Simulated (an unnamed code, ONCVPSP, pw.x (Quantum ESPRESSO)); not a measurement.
# Equation-of-state test of one ONCV potential (Pt)

platinum (Pt), optimised norm-conserving Vanderbilt (ONCV), made with ONCVPSP 4.0.1.1 (patched build) (LDA (Perdew-Wang 92), scalar-relativistic). Core [Kr] 4d10 4f14, reference 5s2 5p6 5d9 6s1. Waves: 5s+6s: rc 1.80 bohr, ncon 4, nbas 7, qcut 6.8 1/bohr, 2 projectors; 5p: rc 1.75 bohr, ncon 4, nbas 8, qcut 9.7 1/bohr, 1 projector; 5d: rc 1.95 bohr, ncon 4, nbas 9, qcut 9.5 1/bohr, 3 projectors, debl 1.6 Ha. Local part: polynomial inside 1.15 bohr (lpopt 4, dvloc0 2 Ha). Core correction: Teter function, fcfact 4.5, rcfact 1.35.

Crystal test: bcc Pt in pw.x 7.5, no spin, 15³ k-points, Fermi–Dirac smearing 0.01 Ry, cutoffs 70/280 Ry. The reference is all-electron LAPW (unnamed code) with the same functional, mesh and smearing; V0 and B0 come from Birch–Murnaghan fits to the pressures at five volumes. Errors are pseudo minus all-electron; Δ is the rms difference of the E(V) curves that follow from these fits, minima aligned, over ±6 % about the mean V0. Mesh and smearing are coarse, so the numbers serve the comparison and aren't converged zero-temperature values; the lattice is a test structure that the element need not adopt.

All-electron: a0 = 3.102 Å (V0 = 14.93 Å³/atom), B0 = 293.0 GPa.

Question: How far does the potential miss the all-electron equation of state?

Answer: mean pressure error (GPa): -6.78; a0 (Å): 3.078; a0 error (%): -0.78; B0 error (%): +5.8; Δ (meV/atom): 22.9. This is a poor potential for the solid.

```tsv
V (Å³/atom)	P all-electron (GPa)	P pseudo (GPa)
14.265	15.08	7.25
14.641	6.06	-1.19
15.016	-1.65	-8.38
15.391	-8.22	-14.48
15.767	-13.80	-19.64
```

Question: At the middle volume, how do free energy and pressure move when the wave cutoff is lowered (ecutrho kept at four times it)?

Answer:

| cutoff (Ry) | shift of F (meV/atom) | shift of P (GPa) |
| --- | --- | --- |
| 32 | +2133.0 | -86.31 |
| 42 | +412.9 | -19.61 |
| 56 | +36.8 | -2.65 |

Input at the middle volume:

```
&control
  calculation='scf', prefix='x', pseudo_dir='./', outdir='./tmp', tstress=.true., disk_io='none'
/
&system
  ibrav=0, nat=1, ntyp=1, ecutwfc=70, ecutrho=280, nbnd=17,
  occupations='smearing', smearing='fd', degauss=0.01
/
&electrons
  conv_thr=1e-09, mixing_beta=0.4, electron_maxstep=70
/
ATOMIC_SPECIES
Pt 1.0 Pt.UPF
CELL_PARAMETERS angstrom
  -1.55416845 1.55416845 1.55416845
  1.55416845 -1.55416845 1.55416845
  1.55416845 1.55416845 -1.55416845
ATOMIC_POSITIONS crystal
Pt 0.0000 0.0000 0.0000
K_POINTS automatic
15 15 15 0 0 0
```

```bash
pw.x < Pt.scf.in > Pt.scf.out
```

Lines of the output:

```
Message from routine setup:
     using ibrav=0 with symmetry is DISCOURAGED, use correct ibrav instead
     lattice parameter (alat)  =       5.0870  a.u.
     unit-cell volume          =     101.3330 (a.u.)^3
     number of electrons       =        18.00
     number of Kohn-Sham states=           17
     kinetic-energy cutoff     =      70.0000  Ry
     charge density cutoff     =     280.0000  Ry
     scf convergence threshold =      1.0E-09
     Exchange-correlation= SLA  PW   NOGX NOGC
     number of k points=   120  Fermi-Dirac smearing, width (Ry)=  0.0100
     iteration #  1     ecut=    70.00 Ry     beta= 0.40
     total energy              =    -258.85852469 Ry
     estimated scf accuracy    <       0.08413870 Ry
     iteration #  2     ecut=    70.00 Ry     beta= 0.40
     total energy              =    -258.87036165 Ry
     estimated scf accuracy    <       0.00324220 Ry
     iteration #  3     ecut=    70.00 Ry     beta= 0.40
     total energy              =    -258.87024447 Ry
     estimated scf accuracy    <       0.00070455 Ry
     iteration #  4     ecut=    70.00 Ry     beta= 0.40
     total energy              =    -258.87031600 Ry
     estimated scf accuracy    <       0.00001147 Ry
     iteration #  5     ecut=    70.00 Ry     beta= 0.40
     total energy              =    -258.87031550 Ry
     estimated scf accuracy    <       0.00000259 Ry
     iteration #  6     ecut=    70.00 Ry     beta= 0.40
     total energy              =    -258.87031605 Ry
     estimated scf accuracy    <       0.00000022 Ry
     iteration #  7     ecut=    70.00 Ry     beta= 0.40
     total energy              =    -258.87031600 Ry
     estimated scf accuracy    <       0.00000008 Ry
     iteration #  8     ecut=    70.00 Ry     beta= 0.40
     total energy              =    -258.87031602 Ry
     estimated scf accuracy    <          1.8E-09 Ry
     iteration #  9     ecut=    70.00 Ry     beta= 0.40
     the Fermi energy is    22.8864 ev
!    total energy              =    -258.87031602 Ry
     estimated scf accuracy    <          2.8E-10 Ry
     smearing contrib. (-TS)   =      -0.00405856 Ry
     The total energy is F=E-TS. E is the sum of the following terms:
     one-electron contribution =     -54.41409984 Ry
     hartree contribution      =      39.24522961 Ry
     xc contribution           =     -42.96013517 Ry
     ewald contribution        =    -200.73725205 Ry
     convergence has been achieved in   9 iterations
          total   stress  (Ry/bohr**3)                   (kbar)     P=      -83.81
     Message from routine punch:
     Nothing written, as per user request (disk_io='none')
```

The run at the middle volume (120 k-points, 9 iterations) took about 51 s on one core of a shared host (Neoverse-N1, 64 threads, 124 GiB, load 53).
